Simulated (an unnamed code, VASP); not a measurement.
Two plane-wave programs on SiGe

Contents of INCAR:

```
SYSTEM = SiGe
PREC = Accurate ; ENCUT = 520
EDIFF = 1E-7 ; ISMEAR = 0
SIGMA = 0.1 ; LREAL = .FALSE.
LASPH = .TRUE. ; NELM = 100
ALGO = Fast ; ISIF = 2
LWAVE = .FALSE. ; LCHARG = .TRUE.
LDIPOL = .TRUE. ; IDIPOL = 3
DIPOL = 0.5 0.5 0.376 ; GGA = PE
IVDW = 12 ; LELF = .TRUE.
LVHAR = .TRUE. ; LVACPOTAV = .TRUE.
NBANDS = 26
```

KPOINTS

```
Automatic mesh
0
G
  9 9 1
  0 0 0
```

The input POSCAR:

```
SiGe
1.0
    3.9205606331      0.0000000000      0.0000000000
   -1.9602803165      3.3953051054      0.0000000000
    0.0000000000      0.0000000000     18.6764413549
Si Ge
2 2
Direct
    0.3333333333      0.6666666667      0.2724405887
    0.6666666667      1.3333333333      0.5100779733
    0.6666666667      0.3333333333      0.2409452590
    1.0000000000      1.0000000000      0.4785826436
```

Input for the unnamed code:

```yaml
crystal:
  lattice:
    - [3.9205606331, 0.0, 0.0]
    - [-1.9602803165, 3.3953051054, 0.0]
    - [0.0, 0.0, 18.6764413549]
  atoms:
    - { symbol: Si, position: [0.3333333333, 0.6666666667, 0.2724405887] }
    - { symbol: Ge, position: [0.6666666667, 0.3333333333, 0.240945259] }
    - { symbol: Si, position: [0.6666666667, 1.3333333333, 0.5100779733] }
    - { symbol: Ge, position: [1.0, 1.0, 0.4785826436] }
basis:
  ecutwfc: 420
kpoints:
  mp_grid: { grid: [9, 9, 1] }
hamiltonian:
  xc: pbe
  dispersion: d3bj
scf:
  occupations: { method: gaussian, width: 0.1 }
output:
  forces: true
  eigenvalues: true
efield:
  axis: 3
  dipole_correction: true
  ramp_width: 0.04
```

Alike in both runs: task single point; functional PBE; dispersion D3(BJ); k mesh 9 × 9 × 1; occupations gaussian, width 0.1 eV; no spin polarisation.

```csv
,VASP,unnamed code
version,VASP 6.6.1,unnamed code
potentials or method,"VASP PAW PBE potentials, release 64 (Si, Ge_d)","scalar-relativistic, plane waves, PAW"
plane-wave cutoff (eV),520,420
valence electrons in the cell,36,36
```

|  | VASP | unnamed code | unnamed code less VASP |
| --- | --- | --- | --- |
| gap on the k mesh at the Fermi level (eV) | 0.01 | 0.01 | -0.002 |
| least direct gap on the mesh (eV) | 0.01 | 0.01 | -0.002 |
| rms of the force components (eV/Å) | 0.053 | 0.055 | +0.0021 |

With one functional, cell and mesh, what is left measures potentials, basis and numerics.

Cost of the runs:

- unnamed code: 2.4 s of wall time on 1 thread of an Intel Xeon 6975P-C (Granite Rapids), started by `dft run input.yaml --threads 1 --pin off --max-ram 3072MiB --backend cpu --events-out ev --progress --plain --runs-dir out`.

Each run was timed once on a shared host, so it is rough. A run may also have computed things that aren't shown. The unnamed code was a development build. These times show the scale of the cost.
